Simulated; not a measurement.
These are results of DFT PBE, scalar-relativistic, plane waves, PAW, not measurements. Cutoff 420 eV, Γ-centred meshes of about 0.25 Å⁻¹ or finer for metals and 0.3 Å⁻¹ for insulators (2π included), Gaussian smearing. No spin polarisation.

These are static total energies at zero pressure.

Two relaxed structures of Al₃Si₂I:

A.

```cif
data_structure
_symmetry_space_group_name_H-M 'Imm2'
_symmetry_Int_Tables_number 44
_cell_length_a 4.3262
_cell_length_b 8.4958
_cell_length_c 7.2108
_cell_angle_alpha 90.000
_cell_angle_beta 90.000
_cell_angle_gamma 90.000
_cell_volume 265.03
loop_
_atom_site_label
_atom_site_type_symbol
_atom_site_symmetry_multiplicity
_atom_site_Wyckoff_symbol
_atom_site_fract_x
_atom_site_fract_y
_atom_site_fract_z
_atom_site_occupancy
Al1 Al 4 d 0.00000 0.26290 0.14524 1
Al2 Al 2 b 0.00000 0.50000 0.84706 1
Si1 Si 4 d 0.50000 0.64454 0.97078 1
I1 I 2 a 0.50000 0.50000 0.42331 1
```

B.

```cif
data_structure
_symmetry_space_group_name_H-M 'P-3m1'
_symmetry_Int_Tables_number 164
_cell_length_a 4.1063
_cell_length_b 4.1063
_cell_length_c 8.7849
_cell_angle_alpha 90.000
_cell_angle_beta 90.000
_cell_angle_gamma 120.000
_cell_volume 128.29
loop_
_atom_site_label
_atom_site_type_symbol
_atom_site_symmetry_multiplicity
_atom_site_Wyckoff_symbol
_atom_site_fract_x
_atom_site_fract_y
_atom_site_fract_z
_atom_site_occupancy
Al1 Al 2 d 0.66667 0.33333 0.25831 1
Al2 Al 1 b 0.00000 0.00000 0.50000 1
Si1 Si 2 d 0.66667 0.33333 0.63583 1
I1 I 1 a 0.00000 0.00000 0.00000 1
```

Question: Which is lower in energy, and by how much?

Answer: A is lower, by 37 meV/atom. A has space group Imm2 (No. 44), 22.1 Å³/atom and no gap on its mesh; B has space group P-3m1 (No. 164), 21.4 Å³/atom and no gap. Counting I or Si atoms around Al (for each partner element, those within 1.25 times its shortest distance or 1.15 times the sum of covalent radii, where it is the nearest in units of that sum or under 1.3; a plus sign parts groups by distance over the sum of covalent radii; a slash parts the counts of unlike sites), A has Al 4 and B has Al 3+3/6. A holds Si–Si pairs (shortest 2.46 Å); in B the shortest Si–Si distance is 3.36 Å. The lower one is the more open, so pressure narrows the difference. Even the lower one lies +0.12 eV/atom against the reference forms of the elements (uncorrected), so neither is stable at this level. Both come from trial cells of a structure search, whose lowest cell (Amm2, 23.7 Å³/atom) lies 100 meV/atom below the lower of the two.

These runs have no spin–orbit coupling, which can matter for I. With atoms moved at random, A ended within 5 meV/atom of its own energy, in a cell of lower symmetry. Other cells relaxed within their symmetry can be saddle points. Some structure types and database cells were kept out of the candidates from the start, so a known form may be missing.

Time and hardware: 3 of the runs behind this (PBE cell relaxation; inputs of 6 atoms) took 82 s to 3 min of wall time each, on one thread of Arm Neoverse V2. Launch command: `dft run input.yaml --threads 1 --pin off --max-ram 2560MiB --backend cpu --events-out ev --progress --plain --runs-dir out`. The hosts were shared, and the program was a development build.
